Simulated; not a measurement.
## SnSe₂ (P-3m1) at 3 levels of theory

One geometry, relaxed with PBE; plane waves with PAW potentials, scalar-relativistic. No spin polarisation. Gaps are the least over mesh and band path; pressure is positive in compression, and isn't given for hybrids.

```
Sn Se
1.0
     3.87178    0.00000    0.00000
    -1.93589    3.35306    0.00000
     0.00000    0.00000    6.98585
Sn Se
1 2
Direct
  0.00000 0.00000 0.00000
  0.33333 0.66667 0.22822
  0.66667 0.33333 0.77178
```

```
 level  cutoff (eV)   k mesh  gap (eV)  pressure (GPa)
   PBE          420  12×12×4      0.70             0.0
r2SCAN          500  12×12×4      0.97            -1.8
 HSE06          420    6×6×4      1.33               -
```

The cell holds layers, chains or molecules and no dispersion correction was added, so their binding is poorly described.

The cell was reached from a generator's guess, though it ends in a space group that the part of the Crystallography Open Database at hand lists for this formula.

Time and hardware: 5 of the runs behind this (inputs of 3 atoms) took 2.8 s to 9.2 min of wall time each (median 29 s), on one thread of AMD EPYC 9R45 (Zen 5). The hosts were shared, and the program was a development build.
